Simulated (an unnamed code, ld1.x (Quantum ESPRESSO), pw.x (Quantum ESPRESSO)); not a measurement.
## Equation-of-state test of one ultrasoft potential (Pt (Z = 78))

ld1.x (Quantum ESPRESSO) 7.5 input, shortened:

```
&input
   title='Pt', zed=78., rel=1, dft='PBE', iswitch=3,
   config='[Xe] 4f14 5d9 6s1 6p0'
 /
 &inputp
   pseudotype=3, tm=.true., lloc=-2, rcloc=1.90,
   nlcc=.true., rcore=0.90,
   which_augfun='PSQ', rmatch_augfun=1.65
 /
6
6S  1  0   1.00   0.00  1.85  2.40  0.0
6S  1  0   0.00   1.30  1.85  2.40  0.0
5P  2  1   6.00   0.00  1.65  1.80  0.0
6P  3  1   0.00   0.00  1.65  1.80  0.0
5D  3  2   9.00   0.00  1.90  2.45  0.0
5D  3  2   0.00   0.75  1.90  2.45  0.0
 &test
   configts(1)='5p6 5d9 6s1 6p0'
 /
```

Crystal test: fcc Pt in pw.x 7.5, no spin, 14³ k-points, Fermi–Dirac smearing 0.01 Ry, cutoffs 55/440 Ry. The lattice is a test structure that the element need not adopt, and mesh and smearing are coarse.

pw.x input:

```
&control
  calculation='scf', prefix='x', pseudo_dir='./', outdir='./tmp', tstress=.true., disk_io='none'
/
&system
  ibrav=0, nat=1, ntyp=1, ecutwfc=55, ecutrho=440, nbnd=16,
  occupations='smearing', smearing='fd', degauss=0.01
/
&electrons
  conv_thr=1e-09, mixing_beta=0.4, electron_maxstep=70
/
ATOMIC_SPECIES
Pt 1.0 Pt.UPF
CELL_PARAMETERS angstrom
  0.00000000 1.98488607 1.98488607
  1.98488607 0.00000000 1.98488607
  1.98488607 1.98488607 0.00000000
ATOMIC_POSITIONS crystal
Pt 0.0000 0.0000 0.0000
K_POINTS automatic
14 14 14 0 0 0
```

```bash
pw.x < Pt.scf.in > Pt.scf.out
```

Q: How does the run end?

A: It converges; the pressure is 3.21 GPa against 0.53 GPa from all-electron LAPW. Atomic configuration tests: test run stopped at test 1 of 7 (negative rho). The log shows:

```
     total energy              =    -198.14047272 Ry
     estimated scf accuracy    <       0.00185812 Ry
     iteration #  3     ecut=    55.00 Ry     beta= 0.40
     negative rho (up, down):  1.775E-03 0.000E+00
     total energy              =    -198.14177042 Ry
     estimated scf accuracy    <       0.00147916 Ry
     iteration #  4     ecut=    55.00 Ry     beta= 0.40
     negative rho (up, down):  2.428E-03 0.000E+00
     total energy              =    -198.14202554 Ry
     estimated scf accuracy    <       0.00069605 Ry
     [... 3 iterations left out ...]
     iteration #  8     ecut=    55.00 Ry     beta= 0.40
     negative rho (up, down):  2.388E-03 0.000E+00
     total energy              =    -198.14209767 Ry
     estimated scf accuracy    <       0.00000060 Ry
     iteration #  9     ecut=    55.00 Ry     beta= 0.40
     negative rho (up, down):  2.391E-03 0.000E+00
     total energy              =    -198.14209779 Ry
     estimated scf accuracy    <          1.2E-09 Ry
     iteration # 10     ecut=    55.00 Ry     beta= 0.40
     negative rho (up, down):  2.387E-03 0.000E+00
     total energy              =    -198.14209779 Ry
     estimated scf accuracy    <          2.9E-09 Ry
     iteration # 11     ecut=    55.00 Ry     beta= 0.40
     negative rho (up, down):  2.387E-03 0.000E+00
     the Fermi energy is    21.3745 ev
!    total energy              =    -198.14209779 Ry
     estimated scf accuracy    <          1.6E-10 Ry
     smearing contrib. (-TS)   =      -0.00689163 Ry
     The total energy is F=E-TS. E is the sum of the following terms:
     one-electron contribution =     -24.07407972 Ry
     hartree contribution      =      26.06724500 Ry
     xc contribution           =     -43.66892327 Ry
     ewald contribution        =    -156.45944816 Ry
     convergence has been achieved in  11 iterations
     negative rho (up, down):  2.387E-03 0.000E+00
          total   stress  (Ry/bohr**3)                   (kbar)     P=       32.11
     Message from routine punch:
     Nothing written, as per user request (disk_io='none')
```

Run time: one of the runs behind this took 1.3 s (wall time) on one thread of Arm Neoverse V1. The host was shared, so the time is rough.
